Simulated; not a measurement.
The calculation used DFT PBE, scalar-relativistic, plane waves, PAW. All cells share a 420 eV cutoff and Γ-centred k meshes spaced about 0.3 Å⁻¹ or finer (0.25 for metals, 2π included). No spin polarisation.

All energies are static (0 K, no zero-point motion).

Compare these two cells of GeB2C2, each relaxed at this level.

1.

```yaml
crystal:
  lattice:
    - [2.76450, 0.00000, 0.00000]
    - [0.00000, 4.19339, 0.00000]
    - [0.00000, 0.00000, 4.69265]
  atoms:
    - { symbol: Ge, position: [0.00000, 0.00000, 0.97006] }
    - { symbol: B, position: [0.50000, 0.50000, 0.83621] }
    - { symbol: B, position: [0.00000, 0.50000, 0.34223] }
    - { symbol: C, position: [0.00000, 0.50000, 0.67587] }
    - { symbol: C, position: [0.50000, 0.50000, 0.17563] }
```

2.

```yaml
crystal:
  lattice:
    - [1.36561, 0.78844, 8.75637]
    - [-1.36561, 0.78844, 8.75637]
    - [0.00000, -1.57687, 8.75637]
  atoms:
    - { symbol: Ge, position: [0.00000, 0.00000, 0.00000] }
    - { symbol: B, position: [0.75372, 0.75372, 0.75372] }
    - { symbol: B, position: [0.24628, 0.24628, 0.24628] }
    - { symbol: C, position: [0.91659, 0.91659, 0.91659] }
    - { symbol: C, position: [0.08341, 0.08341, 0.08341] }
```

Problem. Which would you expect to be lower, and how large is the difference?

Solution. Cell 2 is lower, by 84 meV/atom. Cell 1 has space group Pmm2 (No. 25), 10.9 Å³/atom and no gap on its mesh; cell 2 has space group R-3m (No. 166), 11.3 Å³/atom and no gap. The shortest distance is 1.57 Å (B–C) in cell 1 and 1.58 Å (B–C) in cell 2. Even the lower one lies +0.28 eV/atom against the reference forms of the elements (uncorrected), so neither is stable at this level. In cell 1, Ge has 2 C at 2.51 Å, 6 B at 2.59–2.73 Å, 4 C at 2.69 Å and 2 Ge at 2.76 Å; B on its first site has 3 C at 1.57–1.59 Å and 4 Ge at 2.59 Å; C on its first site has 3 B at 1.57 Å and 2 Ge at 2.51 Å; 2 more sites not described. In cell 2, around Ge lie 2 C at 2.19 Å, 6 Ge at 2.73 Å and 6 B at 2.78 Å; around B lie 3 C at 1.58 Å, 6 B at 2.73 Å and 3 Ge at 2.78 Å; around C lie 3 B at 1.58 Å and 1 Ge at 2.19 Å. Both come from trial cells of a structure search.

Weakly bound directions are ill-defined at this level, which has no dispersion term (R-3m), and this can change margins and order among such cells. With atoms moved at random, cell 2 came back. Cell 1 had no clear such test and can be a saddle point.

Wall time of the runs, where recorded: PBE cell relaxation (2 runs, 5 atoms), 2 to 2.1 min each on one thread; PBE phonon run, 8.8 min on 3 threads. They ran on Intel Xeon Platinum 8259CL (Skylake/Cascade Lake). Launch command of the longest: `dft run input.yaml --threads 3 --pin off --max-ram 7680MiB --backend cpu --events-out ev --progress --plain --runs-dir out`. Each time covers all that its run computed. The hosts were shared with other jobs. The program was a development build.
